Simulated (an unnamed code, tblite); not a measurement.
## A script for SiO$_{2}$ (GFN1-xTB)

These are simulated results from tblite 0.8.0, not measurements. The cell was built from a prototype and was relaxed with r2SCAN in plane waves (unnamed code). It may be hypothetical. It is a single sheet, repeated along a and b, with vacuum along c. All runs are without spin polarisation.

The sheet's in-plane cell has a = 2.672 Å, b = 2.672 Å (γ = 120.0°), and its outermost atoms lie 1.81 Å apart along the normal. Si has 6 O at 1.79 Å; O has 3 Si at 1.79 Å.

tblite solves periodic systems at the zone centre alone, so the script builds a cluster of 4×4×1 conventional cells (48 atoms), which folds in a coarse mesh of k points.

Input script:

```python
import json
from ase import Atoms
from ase.build import make_supercell
from ase.units import Bohr, GPa, Hartree
from tblite.interface import Calculator

atoms = Atoms(['Si', 'O', 'O'],
              cell=[[2.6723935, 0.0, 0.0], [-1.33619675, 2.31436066, 0.0], [0.0, 0.0, 27.82884019]],
              scaled_positions=[[0.0, 0.0, 0.323405501], [0.333333333, 0.666666667, 0.35584423], [0.666666667, 0.333333333, 0.290966772]],
              pbc=True)
cluster = make_supercell(atoms, [[4, 0, 0], [0, 4, 0], [0, 0, 1]])
calc = Calculator('GFN1-xTB', cluster.numbers, cluster.positions / Bohr, lattice=cluster.cell[:] / Bohr, periodic=cluster.pbc)
calc.set('temperature', 0.02 / Hartree)
calc.set('max-iter', 150)
res = calc.singlepoint()
levels = res.get('orbital-energies') * Hartree
nv = round(res.get('orbital-occupations').sum() / 2)
cells = len(cluster) // len(atoms)
out = {'energy_per_cell': res.get('energy') * Hartree / cells, 'homo': levels[nv - 1], 'lumo': levels[nv],
       'stress': (-res.get('virial') * Hartree / cluster.get_volume() / GPa).tolist(), 'charges': res.get('charges')[:len(atoms)].tolist(), 'electrons': 2 * nv / cells}
json.dump(out, open('results.json', 'w'))
for key, value in out.items():
    print(key, value)
```

Command: `python run.py`.

Output:

```
------------------------------------------------------------
  cycle        total energy    energy error   density error
------------------------------------------------------------
      1     -173.0598296101  -1.7346535E+02   1.0727895E+00
      2     -182.3065023018  -9.2466727E+00   5.1915467E-01
      3     -182.5328661508  -2.2636385E-01   3.0493832E-01
      4     -182.7384636336  -2.0559748E-01   1.1739122E-01
      5     -181.2013272071   1.5371364E+00   2.6985180E-01
      6     -183.0159372701  -1.8146101E+00   1.4357544E-03
      7     -183.0158264410   1.1082908E-04   2.4209981E-03
      8     -183.0159522907  -1.2584967E-04   4.5206001E-04
      9     -183.0159570399  -4.7492057E-06   9.9344553E-05
     10     -183.0159572819  -2.4204806E-07   2.3103836E-05
     11     -183.0159572909  -9.0217043E-09   1.2118760E-05
------------------------------------------------------------

energy_per_cell -311.2573664039225
homo -12.634148694516174
lumo -6.012508195982028
stress [[4.204136182510764, -0.0003337744563245567, 2.89303628362654e-07], [-0.00033377445632454364, 4.203750770331226, -1.6698216872673606e-07], [2.8930362831237205e-07, -1.6698216875971344e-07, 3.932422372238318]]
charges [0.7538693904296454, -0.37693386887728253, -0.376933868877279]
electrons 16.0
```

The cycle table is in hartree for the whole cluster, and the lines after it are in eV (the energy for one cell). The printed stress is in GPa and positive in compression, and the pressure is its mean diagonal, here averaged over the vacuum too.

GFN1-xTB gives a gap of 6.62 eV. On the same cell, plane-wave PBE (unnamed code, 12×12×1 k points and the special points) gives a gap of 6.95 eV and r2SCAN a gap of 7.91 eV; on shared hosts these took about 5.3 and 14 core-seconds on the 3-atom cell. Semilocal gaps usually lie below measured ones. xTB was fitted to molecules, so gaps, charges and pressures of solids can be far off, and the gap also depends on the size of the cluster.

xTB was fitted mostly to molecules, and a small cluster samples few k points, so gaps, pressures and kinks along a curve can be far from a solid's.
